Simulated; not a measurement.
Method: DFT PBE, scalar-relativistic, plane waves, PAW. Settings: cutoff 420 eV, Γ-centred meshes spaced at most about 0.3 Å⁻¹, and about 0.25 Å⁻¹ or finer for metals (2π included), Gaussian smearing. No spin polarisation.

Formation energies are uncorrected and refer to the elements' standard structures at the same level (O₂ as a molecule).

These are static total energies at zero pressure. Larger cells and other orderings weren't all tried, so the list isn't exhaustive. No dispersion correction is applied, so the spacing and binding between layers, chains or molecules are poorly described. An odd number of electrons in the primitive cell allows no gap without spin; a larger cell or a magnetic state could open one.

A search for Ga3O2 gave 8 distinct relaxed structures. Coordination counts O atoms around Ga (those within 1.25 times the shortest such distance or 1.15 times the sum of covalent radii). Cells relaxed within their symmetry can be saddle points.

Question: What is the best candidate for Ga3O2?

Answer: The one with space group P-3m1 (No. 164), reached from: anti-A-type sesquioxide type (P-3m1). It has a = 3.088 Å, c = 9.033 Å, 14.9 Å³/atom, no gap on the mesh. Ga on a site of symmetry -3m has 6 Ga at 2.90 Å and 6 Ga at 3.09 Å; Ga on a site of symmetry 3m has 3 O at 1.93 Å and 3 Ga at 2.90 Å; O has 3 Ga at 1.93 Å. Its energy over the elements is −1.01 eV/atom. A negative formation energy is needed for stability but isn't enough: competing phases decide. An observed structure of this formula, if there is one, may be missing.

```cif
data_structure
_symmetry_space_group_name_H-M 'P 1'
_symmetry_Int_Tables_number 1
_cell_length_a 3.0882
_cell_length_b 3.0882
_cell_length_c 9.0325
_cell_angle_alpha 90.000
_cell_angle_beta 90.000
_cell_angle_gamma 120.000
_cell_volume 74.60
loop_
_atom_site_label
_atom_site_type_symbol
_atom_site_fract_x
_atom_site_fract_y
_atom_site_fract_z
_atom_site_occupancy
Ga1 Ga 0.00000 0.00000 0.00000 1
Ga2 Ga 0.33333 0.66667 0.74749 1
Ga3 Ga 0.66667 0.33333 0.25251 1
O1 O 0.33333 0.66667 0.33538 1
O2 O 0.66667 0.33333 0.66462 1
```

Question: How much higher is the Fmm2 structure with 16.2 Å³/atom and coordination Ga 2 (reached from: random cell)?

Answer: 60 meV/atom. It has no gap on its mesh.

Question: How much higher is the Pm-3m structure with 17.0 Å³/atom and coordination Ga 2 (reached from: random cell)?

Answer: 1.06 eV/atom. It has no gap on its mesh.
